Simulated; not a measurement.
**ScVSe$_{2}$, a cell with some sites substituted**

```
CELL_PARAMETERS angstrom
2.01498 3.44590 0.02375
-1.98602 3.42918 0.00511
0.03045 0.02722 6.38848
ATOMIC_POSITIONS crystal
Se 0.32392 0.37235 0.78480
Se 0.62877 0.65725 0.26462
V 0.36695 0.31580 0.36963
Sc 0.04110 0.98074 0.96822
```

Level: PBE, spin-orbit coupling; 420 eV; 5×5×3 (shifted by 0, 0.5, 0.5 steps) mesh; fermi-dirac occupations (width 0.1 eV); the program, fixed geometry.

Magnetic state (reached from a saved solution, and it need not be the lowest): V3 along (0.01, 0.00, 1.00).

**Charges.** Bader charges in e: Sc +1.56, V +0.97, Se -1.31 to -1.22. In the mean Sc gives up most and Se takes most.
**Moments.** V3 2.20 μB of spin moment in Bader basins; net size 2.59 μB a cell.
**Electronic structure.** It is a metal, with about 3.2 states/eV a cell as the mean within 0.25 eV of the Fermi level, mostly V d (54 %) and Sc d (29 %).
**Stress.** The pressure is 5.9 GPa (compression positive), so with the atoms held at these fractions the cell would first expand; the forces are large, so a full relaxation may end otherwise. The principal stresses -3.6, 5.6, 15.8 GPa differ, so its shape would change too.
**Forces.** The largest is on Se2: 3.65 eV/Å, components (1.06, 3.19, -1.40). It makes 158° with the line to a nearest neighbour, V3 at 2.18 Å, pointing away from it.
**Formation energy.** -0.68 eV an atom against the elements' usual phases (free molecules for gases, crystals otherwise, with no correction for O₂ or N₂), so it is bound against them; other compounds may still compete. Relaxing would lower it.

Origin: a cell with some sites substituted, so it need not be a known compound. Caveats: the k mesh is coarse if the cell is a metal; atoms or cell far from equilibrium; the SCF threshold is loose for a stress.

Run time: the run behind this (4 atoms in its input) took 66 s of wall time on 2 threads (processor not recorded). Launch command: `dft run input.yaml --threads 2 --pin off --max-ram 5120MiB --backend cpu --events-out ev --progress --plain --runs-dir out`. The program was a development build.
